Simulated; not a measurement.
One slab under several functionals: fcc Rh (100), 5 layers

All-electron LAPW, scalar-relativistic, no spin–orbit coupling; no spin polarisation. Each functional has its own bulk lattice constant and relaxed 1×1 slab, with 16 to 20 Å of vacuum and a dipole correction.

| functional | area (Å²) | γ (J/m²) | Φ (eV) | Δd12 (%) |
| --- | --- | --- | --- | --- |
| LDA | 7.05 | ? | 5.50 | -4.7 |
| PBEsol | 7.15 | 2.85 | 5.23 | -4.5 |
| r²SCAN | 7.22 | ? | 5.11 | -4.7 |

Task: What belongs in the row "r²SCAN", column "γ (J/m²)"?

Result: 2.65.

Task: Give the missing entry: row "LDA", column "γ (J/m²)".

Result: 3.06.

Timing: 9 timed runs behind this needed 16 s to 2.7 min of wall time each (median 72 s), on 2 threads of Intel Xeon 6975P-C (Granite Rapids). Shared hosts; development build.
